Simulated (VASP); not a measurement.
# GaAs (R3m) in VASP: single point with r2SCAN

Aim: the single point of GaAs with r2SCAN.

All numbers are computed with VASP 6.6.1; they aren't measurements. Logs are shortened: lines on timing, memory, paths and dates and some standing lists are left out, and cuts for length are marked.

### 1 The structure

Symmetry: R3m, No. 160, trigonal system. The conventional cell has a = 4.059 Å, b = 4.059 Å, c = 10.172 Å, α = 90.00°, β = 90.00°, γ = 120.00°. Ga (site symmetry 3m) is surrounded by 4 As at 2.50 to 2.52 Å. As (site symmetry 3m) is surrounded by 4 Ga at 2.50 to 2.52 Å.

The cell was built by a generator and isn't the measured one.

### 2 Single point, r2SCAN, non-collinear spin, zero start, spin-orbit coupling

The input, INCAR:

```
ALGO     = Normal         # electronic algorithm
EDIFF    = 1E-6           # SCF threshold, eV
ENCUT    = 520            # plane-wave cutoff, eV
GGA_COMPAT= False        
ISIF     = 2              # what is computed and relaxed
ISMEAR   = 0              # smearing method
LASPH    = True           # aspherical terms in the spheres
LCHARG   = False          # write CHGCAR
LMIXTAU  = True         
LNONCOLLINEAR= True           # non-collinear magnetism
LORBIT   = 11             # projections on sites
LREAL    = False          # projectors in reciprocal space
LSORBIT  = True           # spin-orbit coupling
LWAVE    = False          # write WAVECAR
MAGMOM   = 0 0 0 0 0 0    # initial moments
METAGGA  = R2SCAN         # meta-GGA
NELM     = 60             # most SCF steps
PREC     = Accurate       # precision mode
SIGMA    = 0.02           # smearing width, eV
```

The input, KPOINTS:

```
k-points
0
Gamma
  8 8 8
```

The input, POSCAR:

```
GaAs
1.0
    0.0439677779      2.9144355555      2.9144355555
    2.9144355555      0.0439677779      2.9144355555
    2.9144355555      2.9144355555      0.0439677779
Ga As
1 1
Direct
    0.0008924000      0.0008924000      0.0008924000
    0.2491080000      0.2491080000      0.2491080000
```

Potentials or basis: VASP PAW PBE potentials, release 64 (Ga_d, As).

Started as:

```
> cat potpaw_PBE.64/Ga_d/POTCAR potpaw_PBE.64/As/POTCAR > POTCAR
> mpirun -np 1 vasp_ncl > vasp.out
```

OUTCAR:

```text
EDIFF = 1E-6
   ENCUT = 520
   ISIF = 2
   ISMEAR = 0
   LASPH = True
   LNONCOLLINEAR = True
   LORBIT = 11
   LREAL = False
   LSORBIT = True
   METAGGA = R2SCAN
   NELM = 60
   PREC = Accurate

 ion  position               nearest neighbor table
   1  0.001  0.001  0.001-   2 2.50   2 2.50   2 2.50   2 2.52
   2  0.249  0.249  0.249-   1 2.50   1 2.50   1 2.50   1 2.52

  LATTYP: Found a trigonal (rhomboedric) cell.
 ALAT       =     4.1218687970
 COS(alpha) =     0.5150275984

  Lattice vectors:

 A1 = (   0.0439677779,   2.9144355555,   2.9144355555)
 A2 = (   2.9144355555,   0.0439677779,   2.9144355555)
 A3 = (   2.9144355555,   2.9144355555,   0.0439677779)

Analysis of symmetry for initial positions (statically):
=====================================================================
 Subroutine PRICEL returns:
 Original cell was already a primitive cell.

 Routine SETGRP: Setting up the symmetry group for a
 trigonal (rhombohedral) supercell.

 Subroutine GETGRP returns: Found  6 space group operations
 (whereof  6 operations were pure point group operations)
 out of a pool of 12 trial point group operations.

The static configuration has the point symmetry C_3v.

Analysis of symmetry for dynamics (positions and initial velocities):
=====================================================================
 Subroutine PRICEL returns:
 Original cell was already a primitive cell.

 Routine SETGRP: Setting up the symmetry group for a
 trigonal (rhombohedral) supercell.

 Subroutine GETGRP returns: Found  6 space group operations
 (whereof  6 operations were pure point group operations)
 out of a pool of 12 trial point group operations.

The dynamic configuration has the point symmetry C_3v.

Analysis of structural, dynamic, and magnetic symmetry:
=====================================================================
 Subroutine PRICEL returns:
 Original cell was already a primitive cell.

 Routine SETGRP: Setting up the symmetry group for a
 trigonal (rhombohedral) supercell.

 Subroutine GETGRP returns: Found  6 space group operations
 (whereof  6 operations were pure point group operations)
 out of a pool of 12 trial point group operations.

The overall configuration has the point symmetry C_3v.

 Subroutine INISYM returns: Found  6 space group operations
 (whereof  6 operations are pure point group operations),
 and found     1 'primitive' translations

----------------------------------------------------------------------------------------

                                     Primitive cell

  volume of cell :      48.3898

  direct lattice vectors                    reciprocal lattice vectors
     0.043967778  2.914435555  2.914435555    -0.175491716  0.172883559  0.172883559
     2.914435555  0.043967778  2.914435555     0.172883559 -0.175491716  0.172883559
     2.914435555  2.914435555  0.043967778     0.172883559  0.172883559 -0.175491716

  length of vectors
     4.121868797  4.121868797  4.121868797     0.300956462  0.300956462  0.300956462

  position of ions in fractional coordinates (direct lattice)
     0.000892400  0.000892400  0.000892400
     0.249108000  0.249108000  0.249108000

  ion indices of the primitive-cell ions
   primitive index   ion index
                 1           1
                 2           2

----------------------------------------------------------------------------------------

 KPOINTS: k-points

Automatic generation of k-mesh.
 Grid dimensions read from file:
[... 74 lines left out ...]
   TEBEG  =    0.0;   TEEND  =   0.0 temperature during run
   PSTRESS=    0.0 pullay stress
   NELECT =      18.0000    total number of electrons
   NUPDOWN=      -1.0000    fix difference up-down
   EMIN   =  10.00;   EMAX   =-10.00  energy-range for DOS
   EFERMI =   0.00;   METHOD = LEGACY
   ISMEAR =     0;   SIGMA  =   0.02  broadening in eV -4-tet -1-fermi 0-gaus
   EFERMI_NEDOS =   21; number of points for ismear=-14 and -15
   IALGO  =     38    algorithm
   IMIX   =      4    mixing-type and parameters
     AMIX     =   0.40;   BMIX     =  1.00
     AMIX_MAG =   1.60;   BMIX_MAG =  1.00
  volume/ion in A,a.u.               =      24.19       163.28
  Fermi-wavevector in a.u.,A,eV,Ry     =   1.177374  2.224915 18.860533  1.386210
  Thomas-Fermi vector in A             =   2.313722
   LORBIT       =     11    0 simple, 1 ext, 2 COOP (PROOUT), +10 PAW based schemes
   METAGGA = R2SCAN    functional components
   LHFCALC =     F    Hartree Fock is set to
   AEXX    =    0.0000 exact exchange contribution
   IVDW    =     0    specifies the selected vdW correction
   LEPSILON=     F    determine dielectric tensor
   LRPA    =     F    only Hartree local field effects (RPA)
 Gauss-broadening in eV      SIGMA  =   0.02
  energy-cutoff  :      520.00
  volume of cell :       48.39
 maximum number of plane-waves:      2638
   NGX = 15   NGY = 15   NGZ = 15

 number of electron      17.9999994 magnetization       0.0000000      0.0000000      0.0000000

 number of electron      17.9999994 magnetization      -0.0000000     -0.0000000     -0.0000000

 number of electron      17.9999994 magnetization      -0.0000000     -0.0000000      0.0000000

 number of electron      17.9999994 magnetization       0.0000000     -0.0000000      0.0000000

 Free energy of the ion-electron system (eV)
  ---------------------------------------------------
  ext. energy  EPLUGINS =         0.00000000
  ---------------------------------------------------
  free energy    TOTEN  =       -27.02820915 eV

  energy without entropy =      -27.02820915  energy(sigma->0) =      -27.02820915

 E-fermi :   3.3050     XC(G=0):  -9.9300

 val. band max:        3.2157578169   @ k =   0.0000   0.0000   0.0000
 cond. band min:       3.5030048027   @ k =   0.0000   0.0000   0.0000
 fundamental gap:      0.2872469858
 Fermi energy:         3.3050139794

 k-point     1 :       0.0000    0.0000    0.0000
  band No.  band energies     occupation
      1     -12.3280      1.00000
      2     -12.3280      1.00000
      3     -12.3277      1.00000
      4     -12.3277      1.00000
      5     -11.8958      1.00000
      6     -11.8958      1.00000
[... 685 lines left out ...]
     25      10.4547      0.00000
     26      10.4599      0.00000

 [... further k-points ...]
[... 5 lines left out ...]
  --------------------------------------------------------------------------------------
  -------------------------------------------------------------------------------------
  Total       -1.1507878     -1.1507878     -1.1507878     -0.2402558     -0.2402558     -0.2402558
  in kB      -38.1024047    -38.1024047    -38.1024047     -7.9548322     -7.9548322     -7.9548322
  external PRESSURE =     -38.1024047 kB  Pullay stress =       0.0000000 kB

 VOLUME and BASIS-vectors are now :
 -----------------------------------------------------------------------------
  energy-cutoff  :      520.00
  volume of cell :       48.39
      direct lattice vectors                 reciprocal lattice vectors
     0.043967778  2.914435555  2.914435555    -0.175491716  0.172883559  0.172883559
     2.914435555  0.043967778  2.914435555     0.172883559 -0.175491716  0.172883559
     2.914435555  2.914435555  0.043967778     0.172883559  0.172883559 -0.175491716

 POSITION                                       TOTAL-FORCE (eV/Angst)
 -----------------------------------------------------------------------------------
      0.00524      0.00524      0.00524        -0.015303     -0.015303     -0.015303
      1.46297      1.46297      1.46297         0.015303      0.015303      0.015303
 -----------------------------------------------------------------------------------
    total drift:                                0.001198      0.001198      0.001198

  FREE ENERGIE OF THE ION-ELECTRON SYSTEM (eV)
  ---------------------------------------------------
  free  energy   TOTEN  =       -27.0282091492 eV

  energy  without entropy=      -27.0282091492  energy(sigma->0) =      -27.02820915

 Spin-Orbit-Coupling matrix elements

 Ion:    1  E_soc:     -0.0110520
 l=   1
     0.0000000    -0.0010432    -0.0010432
    -0.0010432     0.0000000    -0.0010432
    -0.0010432    -0.0010432     0.0000000
 l=   2
     0.0000000    -0.0001590     0.0000000    -0.0001590    -0.0006398
    -0.0001590     0.0000000    -0.0004799    -0.0001590    -0.0001600
     0.0000000    -0.0004799     0.0000000    -0.0004799     0.0000000
    -0.0001590    -0.0001590    -0.0004799     0.0000000    -0.0001600
    -0.0006398    -0.0001600     0.0000000    -0.0001600     0.0000000
 l=   3
     0.0000000     0.0000000     0.0000000     0.0000000     0.0000000     0.0000000     0.0000000
     0.0000000     0.0000000     0.0000000     0.0000000     0.0000000     0.0000000     0.0000000
     0.0000000     0.0000000     0.0000000     0.0000000     0.0000000     0.0000000     0.0000000
     0.0000000     0.0000000     0.0000000     0.0000000     0.0000000     0.0000000     0.0000000
     0.0000000     0.0000000     0.0000000     0.0000000     0.0000000     0.0000000     0.0000000
     0.0000000     0.0000000     0.0000000     0.0000000     0.0000000     0.0000000     0.0000000
     0.0000000     0.0000000     0.0000000     0.0000000     0.0000000     0.0000000     0.0000000

 Ion:    2  E_soc:     -0.0231762
 l=   1
     0.0000000    -0.0038558    -0.0038558
    -0.0038558     0.0000000    -0.0038558
    -0.0038558    -0.0038558     0.0000000
 l=   2
     0.0000000    -0.0000036     0.0000000    -0.0000036    -0.0000033
    -0.0000036     0.0000000    -0.0000025    -0.0000036    -0.0000008
     0.0000000    -0.0000025     0.0000000    -0.0000025     0.0000000
    -0.0000036    -0.0000036    -0.0000025     0.0000000    -0.0000008
    -0.0000033    -0.0000008     0.0000000    -0.0000008     0.0000000
 l=   3
     0.0000000     0.0000000     0.0000000     0.0000000     0.0000000     0.0000000     0.0000000
     0.0000000     0.0000000     0.0000000     0.0000000     0.0000000     0.0000000     0.0000000
     0.0000000     0.0000000     0.0000000     0.0000000     0.0000000     0.0000000     0.0000000
     0.0000000     0.0000000     0.0000000     0.0000000     0.0000000     0.0000000     0.0000000
     0.0000000     0.0000000     0.0000000     0.0000000     0.0000000     0.0000000     0.0000000
     0.0000000     0.0000000     0.0000000     0.0000000     0.0000000     0.0000000     0.0000000
     0.0000000     0.0000000     0.0000000     0.0000000     0.0000000     0.0000000     0.0000000

 total charge

# of ion       s       p       d       tot
------------------------------------------
    1        0.847   0.730   9.987  11.564
    2        1.209   1.589   0.028   2.826
--------------------------------------------------
tot          2.056   2.319  10.014  14.390

 magnetization (x)

# of ion       s       p       d       tot
------------------------------------------
    1        0.000   0.000   0.000   0.000
    2       -0.000   0.000  -0.000   0.000
--------------------------------------------------
tot          0.000   0.000   0.000   0.000

 magnetization (y)

# of ion       s       p       d       tot
------------------------------------------
    1       -0.000   0.000   0.000   0.000
    2        0.000   0.000   0.000   0.000
--------------------------------------------------
tot         -0.000   0.000   0.000   0.000

 magnetization (z)

# of ion       s       p       d       tot
------------------------------------------
    1       -0.000   0.000   0.000  -0.000
    2        0.000   0.000  -0.000   0.000
--------------------------------------------------
tot         -0.000   0.000  -0.000  -0.000
```

Run time: 27 min. Hardware: 1 thread of Intel Xeon Platinum 8259CL at 2.50GHz (Skylake/Cascade Lake), shared host; peak memory 0.51 GiB.

Results:

```
Free energy                                           : -27.0282 eV
Pressure                                              : -3.8 GPa
Largest force                                         : 0.027 eV/Å
Net moment                                            : 0.00 μB per cell
Valence electrons inside the program's atomic spheres : Ga 11.56; As 2.83
```

Forces in eV/Å, atoms in the order of the input:
```
Ga  -0.015 -0.015 -0.015
As   0.015  0.015  0.015
```

Stress tensor (GPa, compression positive):
```
-3.81 -0.80 -0.80
-0.80 -3.81 -0.80
-0.80 -0.80 -3.81
```

Moments on the atoms (μB; x, y, z):
```
Ga  0.00 0.00 0.00
As  0.00 0.00 0.00
```

Caveat: the PAW data sets were made with another functional, which shifts forces and pressure a little.
